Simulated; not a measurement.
Rb, hcp: geometry optimisation

Theory: DFT, revPBE, plane waves (420 eV) with PAW, scalar-relativistic. The PAW files were generated under PBE, with cores re-solved for the functional.

k-point mesh 7×7×4, Fermi-Dirac smearing 0.1 eV, no spin polarisation. Cell and atoms relax.

Starting structure:

```yaml
crystal:
  lattice:
    - [4.97566, 0.00000, 0.00000]
    - [-2.48783, 4.30905, 0.00000]
    - [0.00000, 0.00000, 8.12526]
  atoms:
    - { symbol: Rb, position: [0.33333, 0.66667, 0.25000] }
    - { symbol: Rb, position: [0.66667, 0.33333, 0.75000] }
```

Problem. The pressure at the start is 0.4 GPa. By how much does the volume change?

Solution. From 87.10 to 99.51 Å³ per atom, 14.2 %. The final cell has a = 5.185 Å, c = 8.550 Å (c/a = 1.649).

Problem. How much energy does the relaxation gain?

Solution. 14.6 meV per atom.

Path of the relaxation (the plane waves are chosen anew near the end, which can shift the energy a little):

| step | E − E(final) (meV/atom) | V (Å³/atom) | P (GPa) | max force (eV/Å) |
| --- | --- | --- | --- | --- |
| 0 | 14.62 | 87.104 | 0.41 | 0.000 |
| 1 | 11.61 | 88.361 | 0.36 | 0.000 |
| 2 | 0.28 | 97.917 | 0.05 | 0.000 |
| 3 | 0.02 | 99.513 | 0.01 | 0.000 |
| 4 | 0.00 | 99.513 | 0.01 | 0.000 |

Run time: the revPBE relaxation behind this (2 atoms in its input) took 6.3 s (wall time) on 2 threads of Intel Xeon Platinum 8259CL (Skylake/Cascade Lake). The host was shared, and the program was a development build.
